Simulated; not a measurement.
# What settings do to one calculation: (110) superlattice of 2 and 2 atomic planes of zincblende ZnSe and ZnS, in-plane a of ZnS, 8 atoms

unnamed code (PAW, plane waves), atoms fixed. The base input:

```yaml
crystal:
  lattice:
    - [2.678134, -2.678134, 0.000000]
    - [0.000000, 0.000000, 5.356268]
    - [-5.598735, -5.598735, 0.000000]
  atoms:
    - { symbol: Zn, position: [0.993594, 0.990250, 0.021308] }
    - { symbol: Zn, position: [0.024475, 0.991366, 0.523347] }
    - { symbol: Zn, position: [0.504941, 0.479961, 0.760332] }
    - { symbol: Zn, position: [0.498535, 0.482058, 0.264371] }
    - { symbol: S, position: [0.021691, 0.259298, 0.764407] }
    - { symbol: S, position: [0.490469, 0.756820, 0.517066] }
    - { symbol: Se, position: [0.026395, 0.238583, 0.256258] }
    - { symbol: Se, position: [0.502313, 0.751649, 0.996842] }
kpoints:
  mp_grid: { grid: [4, 3, 2] }
hamiltonian:
  xc: pbesol
scf:
  occupations: { method: fermi_dirac, width: 0.01 }
output:
  forces: true
  eigenvalues: true
  stress: true
  populations: true
```

Command:

```sh
dft run in.yaml --threads 7 --pin off --max-ram 13300MiB --runs-dir r --events-out ev --progress --plain
```

It converged in 9 iterations and 2.2 s of wall time on 7 threads of a Neoverse-V2 processor, on a host shared with other runs; peak host memory 0.8 GiB; largest force component 1.72 eV/Å, pressure 4.61 GPa. The cutoff was the default, 420 eV. The base isn't a converged reference: it has few k points, and its atoms are unrelaxed. Each run below changes the keys shown and caps the iterations.

```
run                                                                                 changed     ending  iterations  free energy less the base (meV per atom)  rms change of forces (eV/Å)  change of pressure (GPa)  wall time (s, shared host)
  1                                  accuracy high, max_iter 60, k points the Γ point alone  converged          14                                    1277.9                        0.453                     10.87                     0.5 CPU
  2                                                    mixing algorithm linear, max_iter 90    refused           –                                         –                            –                         –                           –
  3             ecutwfc 800 eV, occupations methfessel_paxton, ecutrho_ratio 8, max_iter 90  converged           8                                      -1.5                        0.000                     -0.01                       4 CPU
  4                                 mixing algorithm anderson, n_extra_bands 0, max_iter 70    refused           –                                         –                            –                         –                           –
  5                                                             max_iter 50, total_charge 1  converged          16                                other zero                        0.108                     -0.92                     2.8 CPU
  6  n_extra_bands 60, mixing algorithm anderson, xc_grid 2 (2 is the default), max_iter 60  converged           8                                       0.0                        0.000                      0.00                     3.1 CPU
```

«Other zero»: another functional, charge or dispersion term moves the zero of energy, so the difference says nothing of accuracy.

Question: Which changes leave the result alone, and which of the same physical model moves the forces most?

Answer: The forces move by under 0.002 eV/Å in runs 3, 6. Run 1 (accuracy high, max_iter 60, k points the Γ point alone) moves them most among the runs with the same functional, charge and dispersion term, by 0.453 eV/Å.

Question: Why did some runs give no result?

Answer: - run 2: YAML parse error: error: line 22 column 24: unknown variant `linear`, expected one of auto, anderson, broyden, msr1
- run 4: inconsistent input (scf.n_extra_bands, scf.occupations.method): n_bands = 46 leaves no empty band above the 46 bands per channel that the deck's 92 electrons occupy, and the occupations search for the Fermi level (a smearing at a finite width, or tetrahedra): …
